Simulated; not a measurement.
**Ga4AsP3 and its competing phases**

All numbers below come from an electronic-structure code, DFT PBE, scalar-relativistic, plane waves, PAW. All cells share a 420 eV cutoff and Γ-centred k meshes spaced at most about 0.3 Å⁻¹ (2π included). No spin polarisation.

The zero of energy is the elements' standard structures at the same level; no fitted shifts are applied. The references include black phosphorus.

Temperature and zero-point effects are left out. The reference forms of As and P are held partly by dispersion forces, which this level lacks.

The competitors are the elements and 5 reference phases of this chemical system (from databases or known types: AsP, Ga2AsP, Ga3As, GaAs, GaP), relaxed at the same level; other known phases may be missing.

The candidate was reached from: P and As ordered on zinc blende sites.

```cif
data_structure
_symmetry_space_group_name_H-M 'P-43m'
_symmetry_Int_Tables_number 215
_cell_length_a 5.5638
_cell_length_b 5.5638
_cell_length_c 5.5638
_cell_angle_alpha 90.000
_cell_angle_beta 90.000
_cell_angle_gamma 90.000
_cell_volume 172.23
loop_
_atom_site_label
_atom_site_type_symbol
_atom_site_symmetry_multiplicity
_atom_site_Wyckoff_symbol
_atom_site_fract_x
_atom_site_fract_y
_atom_site_fract_z
_atom_site_occupancy
Ga1 Ga 4 e 0.75450 0.75450 0.24550 1
P1 P 3 d 0.50000 0.00000 0.00000 1
As1 As 1 b 0.50000 0.50000 0.50000 1
```

**Question.** Where does it stand against these competitors?

**Answer.** Too close to call. Its formation energy is -0.406 eV/atom. The lowest competing mixture at this composition is this:

```json
{"phase": "GaAs", "space group": "F-43m (No. 216)", "source": "COD", "share of atoms": "0.2500", "ΔE_f (eV/atom)": "-0.352"}
{"phase": "GaP", "space group": "F-43m (No. 216)", "source": "Materials Project", "share of atoms": "0.7500", "ΔE_f (eV/atom)": "-0.432"}
```

The mixture lies at -0.412 eV/atom, and the candidate lies level with it within the noise. The candidate matches no cell in the subsets of the Crystallography Open Database and the Materials Project at hand.
